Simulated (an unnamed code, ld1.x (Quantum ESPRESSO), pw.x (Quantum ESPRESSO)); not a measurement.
# manganese (Mn): does the PAW potential hold in the solid?

manganese, PAW, made with ld1.x (Quantum ESPRESSO) 7.5 (PBE, scalar-relativistic). Core [Ar], reference 3d5 4s0 4p0 (charge +2). Waves: 4s (bound, empty): rcut 2.20, rcutus 2.40 bohr; 4s channel at -0.5 Ry: rcut 2.20, rcutus 2.40 bohr; 4p (bound, empty): rcut 2.45, rcutus 3.20 bohr; 4p channel at 1.5 Ry: rcut 2.45, rcutus 3.20 bohr; 3d (bound): rcut 1.05, rcutus 1.25 bohr; 3d channel at -0.55 Ry: rcut 1.05, rcutus 1.25 bohr. Local part: all-electron potential smoothed inside 1.80 bohr (lloc = -1). Core correction: Bessel-smoothed model core inside 1.30 bohr. Augmentation charge: BESSEL, radius 0.85 bohr.

Atomic tests: cutoffs needed: 70 Ry and 110 Ry (the cutoffs (Ry, on a coarse ladder) from which the occupation-weighted sum of valence levels, in a spherical-Bessel basis at the reference potential, stays within 10 and 1 mRy of its value at 400 Ry); ghost test: no extra level below or beside the all-electron valence levels (s, p, d, f tested) (spherical-Bessel basis up to 400 Ry, 20 bohr box); configuration tests: 1 of 7 tests not solved or not reliable.

Crystal test: fcc Mn in pw.x 7.5, no spin, 16³ k-points, Fermi–Dirac smearing 0.01 Ry, cutoffs 135/900 Ry. The reference is all-electron LAPW (unnamed code) with the same functional, mesh and smearing; V0 and B0 come from Birch–Murnaghan fits to the pressures at five volumes. Errors are pseudo minus all-electron; Δ is the rms difference of the E(V) curves that follow from these fits, minima aligned, over ±6 % about the mean V0. Mesh and smearing are coarse, so the numbers serve the comparison and aren't converged zero-temperature values; the lattice is a test structure that the element need not adopt. Spin polarisation and strong correlation are left out, which matters for this element.

```tsv
V (Å³/atom)	P all-electron (GPa)	P pseudo (GPa)
10.233	15.96	8.82
10.503	7.46	-0.02
10.772	0.05	-7.58
11.041	-6.42	-14.05
11.311	-12.07	-19.65
```

All-electron: a0 = 3.506 Å (V0 = 10.77 Å³/atom), B0 = 276.5 GPa.

Pseudopotential: mean pressure error (GPa): -7.49; a0 (Å): 3.476; a0 error (%): -0.85; B0 error (%): +15.2; Δ (meV/atom): 17.3. The largest radius (3.20 bohr) exceeds half the bond length (2.34 bohr), so the spheres overlap, which is one possible source of error among others. This is a poor potential for the solid. Atomic configuration tests: 1 of 7 tests not solved or not reliable.

Q: At the middle volume, how do free energy and pressure move when the wave cutoff is lowered (ecutrho held at 900 Ry)?

A:

| cutoff (Ry) | shift of F (meV/atom) | shift of P (GPa) |
| --- | --- | --- |
| 61 | +277.9 | -31.64 |
| 81 | +19.5 | -0.34 |
| 108 | +3.6 | -0.56 |

Input at the middle volume:

```
&control
  calculation='scf', prefix='x', pseudo_dir='./', outdir='./tmp', tstress=.true., disk_io='low'
/
&system
  ibrav=0, nat=1, ntyp=1, ecutwfc=135, ecutrho=900, nbnd=11,
  occupations='smearing', smearing='fd', degauss=0.01
/
&electrons
  conv_thr=1e-09, mixing_beta=0.4, electron_maxstep=70
/
ATOMIC_SPECIES
Mn 1.0 Mn.UPF
CELL_PARAMETERS angstrom
  0.00000000 1.75289317 1.75289317
  1.75289317 0.00000000 1.75289317
  1.75289317 1.75289317 0.00000000
ATOMIC_POSITIONS crystal
Mn 0.0000 0.0000 0.0000
K_POINTS automatic
16 16 16 0 0 0
```

```bash
pw.x < Mn.scf.in > Mn.scf.out
```

Lines of the output:

```
Message from routine setup:
     using ibrav=0 with symmetry is DISCOURAGED, use correct ibrav instead
     lattice parameter (alat)  =       4.6846  a.u.
     unit-cell volume          =      72.6931 (a.u.)^3
     number of electrons       =         7.00
     number of Kohn-Sham states=           11
     kinetic-energy cutoff     =     135.0000  Ry
     charge density cutoff     =     900.0000  Ry
     scf convergence threshold =      1.0E-09
     Exchange-correlation= SLA  PW   PBX  PBC
     number of k points=   145  Fermi-Dirac smearing, width (Ry)=  0.0100
     iteration #  1     ecut=   135.00 Ry     beta= 0.40
     total energy              =    -123.27235229 Ry
     estimated scf accuracy    <      17.78435300 Ry
     iteration #  2     ecut=   135.00 Ry     beta= 0.40
     total energy              =    -124.22880138 Ry
     estimated scf accuracy    <       0.60738049 Ry
     iteration #  3     ecut=   135.00 Ry     beta= 0.40
     total energy              =    -124.28966812 Ry
     estimated scf accuracy    <       0.06942772 Ry
     iteration #  4     ecut=   135.00 Ry     beta= 0.40
     total energy              =    -124.32100108 Ry
     estimated scf accuracy    <       0.01471402 Ry
     iteration #  5     ecut=   135.00 Ry     beta= 0.40
     total energy              =    -124.37063281 Ry
     estimated scf accuracy    <       0.03684350 Ry
     iteration #  6     ecut=   135.00 Ry     beta= 0.40
     total energy              =    -124.38806826 Ry
     estimated scf accuracy    <       0.00049243 Ry
     iteration #  7     ecut=   135.00 Ry     beta= 0.40
     total energy              =    -124.39145579 Ry
     estimated scf accuracy    <       0.00182938 Ry
     iteration #  8     ecut=   135.00 Ry     beta= 0.40
     total energy              =    -124.40487568 Ry
     estimated scf accuracy    <       0.00127664 Ry
     iteration #  9     ecut=   135.00 Ry     beta= 0.40
     total energy              =    -124.40846663 Ry
     estimated scf accuracy    <       0.00089606 Ry
     iteration # 10     ecut=   135.00 Ry     beta= 0.40
     total energy              =    -124.40961813 Ry
     estimated scf accuracy    <       0.00021500 Ry
     iteration # 11     ecut=   135.00 Ry     beta= 0.40
     total energy              =    -124.41005649 Ry
     estimated scf accuracy    <       0.00001045 Ry
     iteration # 12     ecut=   135.00 Ry     beta= 0.40
     total energy              =    -124.41006278 Ry
     estimated scf accuracy    <       0.00000258 Ry
     iteration # 13     ecut=   135.00 Ry     beta= 0.40
     total energy              =    -124.41006364 Ry
     estimated scf accuracy    <       0.00000103 Ry
     iteration # 14     ecut=   135.00 Ry     beta= 0.40
     total energy              =    -124.41006505 Ry
     estimated scf accuracy    <       0.00000002 Ry
     iteration # 15     ecut=   135.00 Ry     beta= 0.40
     total energy              =    -124.41006507 Ry
     estimated scf accuracy    <          1.7E-09 Ry
     iteration # 16     ecut=   135.00 Ry     beta= 0.40
     the Fermi energy is    14.9464 ev
!    total energy              =    -124.41006507 Ry
     estimated scf accuracy    <          4.3E-10 Ry
     smearing contrib. (-TS)   =      -0.00645126 Ry
     The total energy is F=E-TS. E is the sum of the following terms:
     one-electron contribution =       9.41211454 Ry
     hartree contribution      =       3.13596723 Ry
     xc contribution           =     -25.69869450 Ry
     ewald contribution        =     -33.91080065 Ry
     one-center paw contrib.   =     -77.34220043 Ry
     convergence has been achieved in  16 iterations
          total   stress  (Ry/bohr**3)                   (kbar)     P=      -75.80
```

The run at the middle volume (145 k-points, 16 iterations) took about 77 s on one core of a shared host (Neoverse-V2, 32 threads, 247 GiB, load 24).
